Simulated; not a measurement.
All numbers below come from DFT PBE, scalar-relativistic, plane waves, PAW. All cells share a 420 eV cutoff and Γ-centred k meshes spaced about 0.3 Å⁻¹ or finer (0.25 for metals, 2π included). No spin polarisation.

Temperature and zero-point effects are left out.

Two relaxed structures of BeS2:

A.

```cif
data_structure
_symmetry_space_group_name_H-M 'P-42_1m'
_symmetry_Int_Tables_number 113
_cell_length_a 4.6759
_cell_length_b 4.6759
_cell_length_c 5.8907
_cell_angle_alpha 90.000
_cell_angle_beta 90.000
_cell_angle_gamma 90.000
_cell_volume 128.79
loop_
_atom_site_label
_atom_site_type_symbol
_atom_site_symmetry_multiplicity
_atom_site_Wyckoff_symbol
_atom_site_fract_x
_atom_site_fract_y
_atom_site_fract_z
_atom_site_occupancy
Be1 Be 2 a 0.00000 0.00000 0.00000 1
S1 S 4 e 0.84012 0.34012 0.19587 1
```

B.

```cif
data_structure
_symmetry_space_group_name_H-M 'Ibam'
_symmetry_Int_Tables_number 72
_cell_length_a 3.8617
_cell_length_b 8.9062
_cell_length_c 5.9210
_cell_angle_alpha 90.000
_cell_angle_beta 90.000
_cell_angle_gamma 90.000
_cell_volume 203.64
loop_
_atom_site_label
_atom_site_type_symbol
_atom_site_symmetry_multiplicity
_atom_site_Wyckoff_symbol
_atom_site_fract_x
_atom_site_fract_y
_atom_site_fract_z
_atom_site_occupancy
Be1 Be 4 a 0.50000 0.50000 0.75000 1
S1 S 8 j 0.33475 0.09794 0.00000 1
```

Question: Which is lower in energy, and by how much?

Answer: A is lower, by 149 meV/atom. A has space group P-42_1m (No. 113), 21.5 Å³/atom and a gap of 2.41 eV on its mesh; B has space group Ibam (No. 72), 17.0 Å³/atom and a gap of 1.62 eV. Counting S atoms around Be (those within 1.25 times the shortest such distance or 1.15 times the sum of covalent radii), A and B both have Be 4. A and B both hold S–S pairs. Both come from trial cells of a structure search.

Weakly bound directions are ill-defined at this level, which has no dispersion term (P-42_1m, Ibam), and this can change margins and order among such cells. Kohn–Sham gaps at this level usually fall short of measured ones. With atoms moved at random, A came back. B had no clear such test and can be a saddle point.

Wall-clock times, where recorded: PBE cell relaxation (2 runs, 6 atoms), 49 to 80 s each on one thread; PBE phonon run, 2.3 min on 3 threads. They ran on Intel Xeon at 2.7 GHz. Launch command of the longest: `dft run input.yaml --threads 3 --pin off --max-ram 7680MiB --backend cpu --events-out ev --progress --plain --runs-dir out`. The times give a sense of scale, and aren't a controlled comparison. The hosts were shared, so the times are rough. The program was a development build.
